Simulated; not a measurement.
## ¹⁷O NMR of the central transition in Nb₂O₅

Cell: a structure deposited in the COD, ions relaxed with PBE at fixed cell.

```cif
data_Nb2O5
_symmetry_space_group_name_H-M 'C2/c'
_symmetry_Int_Tables_number 15
_cell_length_a 12.7300
_cell_length_b 4.8800
_cell_length_c 5.5600
_cell_angle_alpha 90.000
_cell_angle_beta 105.050
_cell_angle_gamma 90.000
loop_
_atom_site_label
_atom_site_type_symbol
_atom_site_symmetry_multiplicity
_atom_site_Wyckoff_symbol
_atom_site_fract_x
_atom_site_fract_y
_atom_site_fract_z
Nb Nb 8 f 0.6396 0.2586 0.2479
O5 O 8 f 0.3922 0.9437 0.0334
O9 O 8 f 0.7943 0.0723 0.3718
O13 O 4 e 0.5000 0.4029 0.2500
```

One atom of each set is listed; the run and its k-mesh use a cell of 14 atoms with edges of 6.82, 6.82, 5.56 Å.

The numbers come from a DFT calculation (r2SCAN, plane waves and PAW, scalar-relativistic, 500 eV cutoff, Γ-centred 5×5×5 k-points, Fermi–Dirac smearing 0.02 eV).

¹⁷O has I = 5/2 and Q = -25.58 mb (Pyykkö 2018); at 9.4 T its Larmor frequency is ν₀ = 54.3 MHz. Only the quadrupole interaction is simulated: positions count from each site's isotropic chemical shift, and J coupling is left out, as are shift anisotropy and dipolar coupling, which fast spinning averages.

Simulated pattern of one O site (fast magic-angle spinning, Gaussian broadening 0.03 kHz):

offset (kHz), height and a bar:
```
   -1.386          0 
   -1.342          1 
   -1.297          8 ##
   -1.253          8 ##
   -1.208          8 ###
   -1.163          9 ###
   -1.119          9 ###
   -1.074          9 ###
   -1.030          9 ###
   -0.985         13 ####
   -0.941         33 ##########
   -0.896         40 ############
   -0.852         45 #############
   -0.807         54 ################
   -0.763         86 ##########################
   -0.718         90 ###########################
   -0.674         70 #####################
   -0.629         64 ###################
   -0.585         61 ##################
   -0.540         61 ##################
   -0.496         62 ###################
   -0.451         65 ####################
   -0.407         72 #####################
   -0.362         88 ###########################
   -0.318        100 ##############################
   -0.273         74 ######################
   -0.229         63 ###################
   -0.184         57 #################
   -0.140         52 ################
   -0.095         37 ###########
   -0.051          2 #
   -0.006          0
```

Q: Which |C_Q| and η does the pattern imply?

A: The pattern spans 1.24 kHz before broadening and its centre of gravity is at -0.539 kHz, which fixes P_Q; the places of the horns and steps fix η. That gives P_Q = 2.21 MHz, |C_Q| = 2.17 MHz and η = 0.34, the values that the calculation gives site O9 (3 Nb at 1.95–2.22 Å). The other sites have |C_Q| = 0.791, 1.38 MHz. The sign of C_Q can't be read from the pattern.

Without spin–orbit coupling (the program notes it for Nb) the gradients can shift by some per cent, and by up to a factor of two, as the program warns.

The run took 14 s of wall time (50 s of CPU time) and 1.4 GiB at its peak, on 4 threads of Intel Xeon Platinum 8488C (Sapphire Rapids) (x86_64; 16 cores open to the job, memory cap 8.0 GiB, no GPU), a shared host with a load of 0.3 a core.
